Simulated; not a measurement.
**Two states of CoCl**

```xyz
8
Lattice="5.5035 3.1340 0.0255 -1.8287 3.1239 0.0020 1.8543 3.1421 5.1768" Properties=species:S:1:pos:R:3 pbc="T T T"
Cl    0.1260    1.8940    1.0130
Co    1.9227    5.1320    1.2076
Cl    3.8954    4.1987    4.1747
Cl    0.1455    4.2495    3.6690
Co    7.2062    6.2142    5.1010
Co    2.0990    3.2777    0.1390
Cl    1.6909    3.1356    2.6894
Co    3.6484    6.4037    2.5100
```

Method: r2SCAN; PAW, plane waves to 500 eV, 4×5×4 Γ-centred mesh, tetrahedron occupations, atoms fixed.

State A: no moments (no spin polarisation). State B: Co2 up, Co5 up, Co6 up, Co8 up (collinear spin).

Q: Which state is lower, and how do they differ?

A: State B is lower by 487.6 meV an atom at zero smearing.

```json
{"state": "A", "free energy (meV/atom)": "487.6", "largest moment in a small sphere (μB)": "0.00", "net moment (μB/cell)": "0.00", "gap on mesh (eV)": "metal", "pressure (GPa)": "8.0", "largest force (eV/Å)": "7.42"}
{"state": "B", "free energy (meV/atom)": "0.0", "largest moment in a small sphere (μB)": "2.08", "net moment (μB/cell)": "8.01", "gap on mesh (eV)": "metal", "pressure (GPa)": "18.0", "largest force (eV/Å)": "8.06"}
```

Origin: a cell with a point defect, so it need not be a known compound. Caveats: empty levels are not fully converged; semilocal functionals often miss the gap of such magnets; the k mesh is coarse if the cell is a metal; atoms or cell far from equilibrium; forces and stress under tetrahedra may miss the slope of the energy.

Of two timed runs behind this (inputs of 8 atoms), the shorter needed 1.7 min of wall time and the longer 2.6 min, on one thread (processor not recorded). The program was a development build.
